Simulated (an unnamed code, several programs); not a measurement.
Rutile SnSe2, relaxed with r2SCAN in the unnamed code (plane waves, PAW): it is tetragonal, P4_2/mnm (No. 136); a = 6.502 Å, c = 3.954 Å in the conventional setting, 27.87 Å³ an atom. Sn is surrounded by 6 Se at 2.66–2.83 Å; Se is surrounded by 3 Sn at 2.66–2.83 Å. The cell was then scaled with its shape and fractional coordinates held, which makes it stiffer than a relaxed compression. No spin polarisation. The prototype was imposed, so other structures may be more stable.

```csv
V (Å³/atom),E (meV/atom)
26.193,21.21
27.865,0.00
28.701,4.42
29.537,16.66
```

Problem. Pass a cubic E = c₀ + c₁u + c₂u² + c₃u³, with u = V − 28.074 Å³, through these points.

Solution. c₀ = 0.28, c₁ = +2.723, c₂ = 6.479, c₃ = -0.4700 (meV and Å³).

Problem. Where is the minimum, and what bulk modulus follows?

Solution. dE/du = 0 at u = -0.206, so V₀ = 27.87 Å³. B = V₀ d²E/dV² = 27.87 × (2c₂ + 6c₃u) = 27.87 × 13.537 = 377 meV/Å³, and 1 meV/Å³ is 0.16022 GPa: 60 GPa. A third-order Birch-Murnaghan fit to all five points gives 27.86 Å³ and 60 GPa.

Problem. Predict the energy and the pressure at the withheld volume, 27.029 Å³.

Solution. With u = -1.045: E ≈ 5.05 meV and P = −dE/dV ≈ +1.98 GPa. The run gives 4.98 meV and, from its stress, +1.97 GPa.

Timing: 5 of the runs behind this (r2SCAN single point; inputs of 6 atoms) took 12 to 13 s of wall time each (median 12 s), on 2 threads of Arm Neoverse V2. Launch command: `dft run input.yaml --threads 2 --pin off --max-ram 3686MiB --backend cpu --events-out ev --progress --plain --runs-dir out`. The hosts were shared, and the unnamed code was a development build.
